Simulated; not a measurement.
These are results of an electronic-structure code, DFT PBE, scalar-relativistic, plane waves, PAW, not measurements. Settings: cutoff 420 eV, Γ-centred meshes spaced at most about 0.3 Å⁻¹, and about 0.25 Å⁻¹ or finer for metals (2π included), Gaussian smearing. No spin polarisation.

These are static total energies at zero pressure.

Task: Order these relaxed structures of Na₃Re₂Te₂ by energy, lowest first, with the energy over the lowest of them.
A.

Space group Cmmm (No. 65). a = 3.406 Å, b = 31.254 Å, c = 3.338 Å, α = 90.00°, β = 90.00°, γ = 90.00°
```json
{"atom": "Na", "site": "4i", "symmetry": "m2m", "x": "0.5000", "y": "0.1956", "z": "0.0000"}
{"atom": "Na", "site": "2a", "symmetry": "mmm", "x": "0.0000", "y": "0.0000", "z": "0.0000"}
{"atom": "Re", "site": "4i", "symmetry": "m2m", "x": "0.5000", "y": "0.3855", "z": "0.0000"}
{"atom": "Te", "site": "4j", "symmetry": "m2m", "x": "0.5000", "y": "0.0761", "z": "0.5000"}
```

B.

Space group C2/m (No. 12). a = 10.085 Å, b = 4.681 Å, c = 6.946 Å, α = 90.00°, β = 101.26°, γ = 90.00°
```tsv
atom	site	symmetry	x	y	z
Na	4i	m	0.8701	0.5000	0.2457
Na	2a	2/m	0.0000	0.0000	0.0000
Re	4i	m	0.6076	0.5000	0.4594
Te	4i	m	0.6658	0.0000	0.2665
```

C.

Space group Cmmm (No. 65). a = 3.609 Å, b = 31.011 Å, c = 3.297 Å, α = 90.00°, β = 90.00°, γ = 90.00°
```
atom  site  symmetry       x       y       z
  Na    4j       m2m  0.5000  0.0978  0.5000
  Na    2a       mmm  0.0000  0.0000  0.0000
  Re    4j       m2m  0.5000  0.2243  0.5000
  Te    4i       m2m  0.0000  0.1712  0.0000
```

Result: B (0 meV/atom), C (135 meV/atom), A (371 meV/atom). Counting Na or Re atoms around Te (for each partner element, those within 1.25 times its shortest distance or 1.15 times the sum of covalent radii, where it is the nearest in units of that sum or under 1.3; a plus sign parts groups by distance over the sum of covalent radii): B has Te 10; C has Te 8+2; A has Te 4+4+2. All come from invented guesses. Even the lowest of the cells shown lies +0.17 eV/atom against the elements.

These runs have no spin–orbit coupling, which can matter for Re and Te. Cells relaxed within their symmetry can be saddle points. Some types were kept out of the candidates beforehand, so the set may lack a known form.
